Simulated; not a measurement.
An input for a plane-wave PAW code:

```yaml
crystal:
  lattice:
    - [0.0, 3.4882269255, 3.4882269255]
    - [3.4882269255, 0.0, 3.4882269255]
    - [3.4882269255, 3.4882269255, 0.0]
  atoms:
    - { symbol: Th, position: [0.0, 0.0, 0.0] }
    - { symbol: Sb, position: [0.25, 0.25, 0.25] }
basis:
  ecutwfc: 500
  ecutrho_ratio: 4
kpoints:
  mp_grid: { grid: [8, 8, 8] }
hamiltonian:
  xc: r2scan
scf:
  occupations: { method: gaussian, width: 0.05 }
output:
  forces: true
  stress: true
  eigenvalues: true
```

Launched as:
```sh
dft run input.yaml --threads 2 --pin off --max-ram 3072MiB --backend cpu --events-out ev --progress --plain --runs-dir out
```

The start was a prototype's sites filled with these elements. The Crystallography Open Database lists the compound in space group Fm-3m (rock salt), so this is a trial structure.

**Question.** Before reading the output: what should come out?

**Answer.** Pressure 2.3 GPa, gap on the mesh zero (metallic) (r²SCAN, scalar-relativistic).

What the program printed, in part:

```
Pseudopotentials: kind: paw
Pseudopotential: Th, paw, valence charge 12, recommended cutoff 500 eV (meta_gga), Th.paw
Pseudopotential: Sb, paw, valence charge 15, recommended cutoff 500 eV (meta_gga), Sb.paw
Crystal: 2 atoms, lattice volume = 84.888 Å³
Basis set: ecut = 500 eV, 2109 PW (Γ), exchange–correlation on 144×144×144 points (64 copies of the dense FFT grid, shifted against one another)
Bands: 18, of which v1, the nominal top of the filled ones, is band 14 counted from 1 (13 counted from 0)
Symmetry: 24 space group operations
Space group: F-43m (ITA 216), of the structure as read, at distance tolerance 4.4e-5 Å
k-points: 29 of 512 (time reversal used)
Initial density: superposition of atomic densities (neutral atoms: chi_scale 0, normalization atom), corrected by the library's trained network
Initial wavefunctions: pseudopotential atomic-orbital guess
Functional: x = r2scan, c = r2scan; τ floored in thin density (d = 2e-4 eV/Å³)
```

```
SCF iter   1: F=—  HF=-19744.170352 eV  |F-HF|=—  |Δ(HF+E_count)|=         —  Δρ=1.01e-2  dr2=1.84e-1  dr2_τ=1.11e-2
SCF iter   2: F=—  HF=-19744.169358 eV  |F-HF|=—  |Δ(HF+E_count)|=   9.94e-4  Δρ=3.70e-3  dr2=2.38e-2  dr2_τ=4.33e-3
SCF iter   3: F=—  HF=-19744.163897 eV  |F-HF|=—  |Δ(HF+E_count)|=   5.46e-3  Δρ=1.67e-3  dr2=1.57e-3  dr2_τ=1.05e-4
SCF iter   4: F=—  HF=-19744.165536 eV  |F-HF|=—  |Δ(HF+E_count)|=   1.64e-3  Δρ=2.24e-4  dr2=9.39e-5  dr2_τ=3.93e-6
SCF iter   5: F=—  HF=-19744.165518 eV  |F-HF|=—  |Δ(HF+E_count)|=   1.84e-5  Δρ=6.72e-5  dr2=5.83e-6  dr2_τ=4.45e-7
SCF iter   6: F=—  HF=-19744.165516 eV  |F-HF|=—  |Δ(HF+E_count)|=   1.56e-6  Δρ=1.87e-5  dr2=2.42e-7  dr2_τ=1.35e-8
SCF iter   7: F=-19744.165517 eV  HF=-19744.165517 eV  |F-HF|=2.80e-9  |Δ(HF+E_count)|=   2.82e-7  Δρ=2.29e-6  dr2=3.32e-9  dr2_τ=5.98e-10
```

```
SCF 1 converged in 7 iterations: F = -19744.165517 eV  dr2 = 3.32e-9
SCF converged after 7 iterations
Free energy (F): -19744.165517 eV
E sigma→0 (E₀):  -19744.164972 eV
Entropy (-TS):   -0.001090 eV (-0.545 meV/atom)
Fermi energy:    8.999214 eV
--- Forces (eV/Å), atoms counted from 1 ---
  atom   1  Th     0.00000000     0.00000000     0.00000000
  atom   2  Sb     0.00000000     0.00000000     0.00000000
--- Stress (GPa, compression-positive) ---
        2.293392       0.000000       0.000000
        0.000000       2.293392       0.000000
        0.000000       0.000000       2.293392
  P = ⅓ Tr σ = 2.2934 GPa (22.934 kbar)
--- Band table (eV; the first three rows and the last of 29) ---
  k-point 0: bands = ["-32.9700", "-20.4256", "-20.4256", "-20.4256", "-20.3844", "-20.3844", "-10.3902", "-10.3902", "-10.3902", "-1.3614", "5.8372", "5.8372", "5.8372", "8.8616", "10.1230", "10.1230", "10.1575", "10.1575"]
  k-point 1: bands = ["-32.9695", "-20.4253", "-20.4253", "-20.4238", "-20.3844", "-20.3844", "-10.4284", "-10.3953", "-10.3953", "-1.2464", "5.6972", "5.9081", "5.9081", "9.1257", "9.8905", "9.8905", "10.1380", "10.2993"]
  k-point 2: bands = ["-32.9683", "-20.4244", "-20.4244", "-20.4194", "-20.3844", "-20.3844", "-10.5185", "-10.4077", "-10.4077", "-0.9717", "5.5385", "6.0735", "6.0735", "9.5027", "9.7390", "9.7390", "10.1075", "10.3336"]
  k-point 28: bands = ["-32.9656", "-20.4218", "-20.4211", "-20.4109", "-20.3850", "-20.3841", "-10.6246", "-10.4996", "-10.4738", "-0.2986", "5.6903", "6.0062", "7.1914", "8.5159", "9.7101", "9.9686", "10.1110", "10.2684"]
```

Cost: 5.2 s on 2 threads of Arm Neoverse V2 (shared host), peak memory 0.52 GiB.

Spin–orbit coupling, which matters for such heavy elements, is left out. The cell is a metal with an odd number of electrons, and spin polarisation wasn't tried.
